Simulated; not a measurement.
Ga2S3 under strain: 33S nuclear quadrupole resonance

Cell: a structure deposited in the COD, relaxed with PBE at fixed cell and then changed (z stretched by 1 %, ions relaxed).

```
Ga S
1.0
     5.55350   -3.19750    0.00000
     5.55350    3.19750    0.00000
    -3.63392    0.00000    6.06749
Ga S
4 6
Direct
  0.63828 0.44477 0.12468
  0.44477 0.63828 0.62468
  0.26852 0.13241 0.11598
  0.13241 0.26852 0.61598
  0.90888 0.07736 0.98303
  0.07736 0.90888 0.48303
  0.43621 0.23985 0.50084
  0.23985 0.43621 0.00084
  0.59426 0.75805 0.00827
  0.75805 0.59426 0.50827
```

Atoms are numbered from 1 in the order listed; like atoms form one site, named after its first atom.

Method: Kohn–Sham DFT, PBE, plane waves and PAW, scalar-relativistic, 420 eV cutoff, Γ-centred 8×8×7 k-points, Fermi–Dirac smearing 0.02 eV.

33S: I = 3/2, Q = -69.40 mb (year-2017 value). Static lattice, zero field.

Q: Predict the zero-field 33S lines of each site.

A: For I = 3/2 there is one line, ν = (|C_Q|/2)(1 + η²/3)^½.

| site | atoms | V_zz (10²¹ V/m²) | C_Q (MHz) | η | line frequencies (MHz) |
| --- | --- | --- | --- | --- | --- |
| S5 | 5, 6 | -15.38 | 25.8 | 0.49 | 13.4 |
| S7 | 7, 8 | -9.64 | 16.2 | 0.11 | 8.11 |
| S9 | 9, 10 | -9.86 | 16.5 | 0.07 | 8.28 |

At S7 and S9 V_zz stands upright on the plane through its three neighbours (within 2°) in each case. At S5 V_zz stands upright on the plane of its two bonds (within 1°).

Cost: the run behind this (10 atoms in its input) took 2.4 min of wall time on 4 threads of Intel Xeon Platinum 8488C (Sapphire Rapids), with a peak memory of 1.6 GiB. The command was `dft run input.yaml --threads 4 --pin off --max-ram 8192MiB --backend cpu --events-out ev --progress --plain --runs-dir out`. The host was shared with other jobs. The program was a development build.
